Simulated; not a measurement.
Input

```yaml
crystal:
  lattice:
    - [4.3125699778, 0.0, 0.0]
    - [-2.1562849889, 3.7347951564, 0.0]
    - [0.0, 0.0, 14.1580736885]
  atoms:
    - { symbol: Sr, position: [1.0, 1.0, 0.0] }
    - { symbol: Sr, position: [1.0, 0.0, 0.5] }
    - { symbol: Sr, position: [0.3333333333, 0.6666666667, 0.25] }
    - { symbol: Sr, position: [0.6666666667, 0.3333333333, 0.75] }
hamiltonian:
  xc: r2scan
  pseudopotentials:
    kind: paw
    paw:
      Sr: "pseudopotentials/Sr.paw"
basis:
  ecutwfc: 500
  fft_grid_basis: typed
kpoints:
  mp_grid: { grid: [11, 11, 3], shift: [0, 0, 0] }
magnetization:
  spin_polarized: false
scf:
  occupations: { method: fermi_dirac, width: 0.1 }
output:
  write_density: true
  write_potential: true
  elf: true
  volumetric_format: npy
```

and its output:

```
Engine: dft, x86_64-unknown-linux-gnu
Pseudopotentials: kind: paw
Pseudopotential: Sr, paw, valence charge 10, recommended cutoff 500 eV (meta_gga) 
Functional definition: r2SCAN
  parameter k0 = 0.174
  parameter k1 = 0.065
  parameter a1 = 4.9479
  exchange = r2scan_x(k0 = k0, k1 = k1, a1 = a1)
  correlation = r2scan_c
Crystal: 4 atoms, lattice volume = 228.038 Å³
Basis set: ecut = 500 eV, 5745 PW (Γ), exchange–correlation on 128×128×432 points (64 copies of the dense FFT grid, shifted against one another)
Bands: 24, of which v1, the nominal top of the filled ones, is band 20 counted from 1 (19 counted from 0)
Symmetry: 24 space group operations
Space group: P63/mmc (ITA 194), of the structure as read, at distance tolerance 6.1e-5 Å
k-points: 32 of 363
Non-local potential: Sr, projectors of the file, l = 0: 3, l = 1: 2, l = 2: 2
PAW form: soft (Blöchl's): semilocal exchange-correlation on the pseudo side does not see the compensation charge
PAW frozen core: Sr, regenerated for the run's functional (the file was generated under x = pbe(κ = 0.804, μ = 0.2195149727645171), c = pbe(β = 0.06672455060314922))
PAW one-centre angular grid: Sr, 302 points (default); XC on 160 Gauss nodes
Initial density: superposition of atomic densities (neutral atoms: chi_scale 0, normalization atom), corrected by the library's trained network
Initial wavefunctions: pseudopotential atomic-orbital guess
Functional: x = r2scan, c = r2scan; τ floored in thin density (d = 2e-4 eV/Å³)
SCF iter   1: F=—  HF=-14220.446398 eV  |F-HF|=—  |Δ(HF+E_count)|=         —  Δρ=2.70e-3  dr2=2.83e-2  dr2_τ=8.46e-3  ethr=1.77e-3  ⟨swp⟩=9.8  Hψ=9531  notcnv=0
automatic band count: the SCF goes on with 28 bands, as 24 were too few: the levels above may hold too much charge
SCF iter   2: F=—  HF=-14220.529685 eV  |F-HF|=—  |Δ(HF+E_count)|=   8.33e-2  Δρ=2.04e-3  dr2=1.53e-2  dr2_τ=3.02e-4  ethr=7.06e-5  ⟨swp⟩=2.0  Hψ=1908  notcnv=0
SCF iter   3: F=—  HF=-14220.530950 eV  |F-HF|=—  |Δ(HF+E_count)|=   1.26e-3  Δρ=5.89e-4  dr2=1.72e-3  dr2_τ=3.13e-4  ethr=3.82e-5  ⟨swp⟩=2.0  Hψ=1415  notcnv=0
SCF iter   4: F=—  HF=-14220.530763 eV  |F-HF|=—  |Δ(HF+E_count)|=   1.88e-4  Δρ=3.07e-4  dr2=8.13e-5  dr2_τ=1.39e-5  ethr=4.30e-6  ⟨swp⟩=3.0  Hψ=1481  notcnv=0
SCF iter   5: F=—  HF=-14220.530990 eV  |F-HF|=—  |Δ(HF+E_count)|=   2.27e-4  Δρ=6.51e-5  dr2=5.25e-6  dr2_τ=1.62e-6  ethr=2.03e-7  ⟨swp⟩=2.0  Hψ=1033  notcnv=0
SCF iter   6: F=—  HF=-14220.530991 eV  |F-HF|=—  |Δ(HF+E_count)|=   1.62e-6  Δρ=1.77e-5  dr2=3.75e-7  dr2_τ=1.58e-7  ethr=1.31e-8  ⟨swp⟩=2.2  Hψ=1226  notcnv=0
SCF iter   7: F=-14220.530992 eV  HF=-14220.530992 eV  |F-HF|=1.08e-9  |Δ(HF+E_count)|=   5.56e-7  Δρ=1.86e-6  dr2=1.61e-8  dr2_τ=5.56e-10  ethr=2.50e-10  ⟨swp⟩=6.5  Hψ=3653  notcnv=0
SCF 1 converged in 7 iterations: F = -14220.530992 eV  dr2 = 1.61e-8
SCF converged after 7 iterations
Free energy (F): -14220.530992 eV
Harris-Foulkes:  -14220.530992 eV  (|F-HF|=1.08e-9)
Internal energy: -14220.362301 eV  (E = F + TS)
E sigma→0 (E₀):  -14220.446646 eV
Entropy (-TS):   -0.168691 eV (-42.173 meV/atom)
Fermi energy:    4.831702 eV
--- Per-component energies (eV) ---
  E_band       = -584.678198
  E_kinetic    = 966.687955
  E_local      = -3119.525041  (includes V_loc(G=0)·N_el)
  E_nonlocal   = 808.396379
  E_hartree    = 792.671378
  E_xc         = -643.931085
  E_vxc        = -696.126252  (∫ρ·V_xc dr)
  E_paw        = -10862.872584  (= ΣΔE_a)
  E_vpaw       = -166.773013  (= ΣTr[D̂ρ^β])
  E_aug_tail   = -0.000002  (compensation charges beyond the density's cutoff)
  E_vtau       = 37.318850  (kinetic-family band-sum trace: ∫τ·v_τ [+ j·A + Jᵃ·Aᵃ] dr)
  E_ewald      = -2161.205154
  E_core_change = -0.584146  (= ΣΔE_core)
  E_smearing   = -0.168691  (= −TS)
  E_closure    = -0.000000  (closes the sum)
  Σ components = -14220.530992   (vs F -14220.530992, Δ=0.00e0)
--- Band table (eV; the first three rows and the last of 32) ---
  k-point 0: bands = ["-33.1614", "-33.1551", "-33.1550", "-33.1487", "-14.6038", "-14.5159", "-14.5134", "-14.4519", "-14.4519", "-14.4404", "-14.4404", "-14.4394", "-14.4394", "-14.4278", "-14.4278", "-14.4230", "1.0495", "2.0086", "2.0121", "3.7740", "4.7337", "6.2667", "6.2861", "7.3679", "7.3679", "7.4476", "7.4476", "7.4751"]
  k-point 1: bands = ["-33.1606", "-33.1583", "-33.1519", "-33.1496", "-14.5920", "-14.5596", "-14.4691", "-14.4503", "-14.4503", "-14.4459", "-14.4459", "-14.4354", "-14.4339", "-14.4339", "-14.4295", "-14.4295", "1.1628", "1.4930", "2.6616", "3.3517", "5.1031", "5.6855", "6.8414", "7.2929", "7.4095", "7.4095", "7.4651", "7.4651"]
  k-point 2: bands = ["-33.1605", "-33.1544", "-33.1543", "-33.1483", "-14.5989", "-14.5174", "-14.5150", "-14.4630", "-14.4555", "-14.4487", "-14.4479", "-14.4431", "-14.4421", "-14.4393", "-14.4297", "-14.4247", "1.1706", "2.1194", "2.1228", "3.8999", "4.7366", "6.2373", "6.2895", "7.1175", "7.2260", "7.2798", "7.4636", "7.5250"]
  k-point 31: bands = ["-33.1458", "-33.1456", "-33.1449", "-33.1447", "-14.5744", "-14.5728", "-14.5625", "-14.5571", "-14.5384", "-14.5357", "-14.5240", "-14.5137", "-14.4829", "-14.4735", "-14.4675", "-14.4623", "4.4839", "4.5446", "4.6874", "4.6964", "4.9972", "5.1312", "5.1979", "5.3618", "5.6587", "5.8604", "5.8945", "6.2434"]
```

Launched by

```sh
dft run input.yaml --threads 1 --pin off --max-ram 3584MiB --backend cpu --events-out ev --progress --plain --runs-dir out
```

On 1 thread of Intel(R) Xeon(R) Platinum 8259CL CPU @ 2.50GHz (Skylake/Cascade Lake) (shared host) this took about 33 s of wall time and 33 s of CPU time.
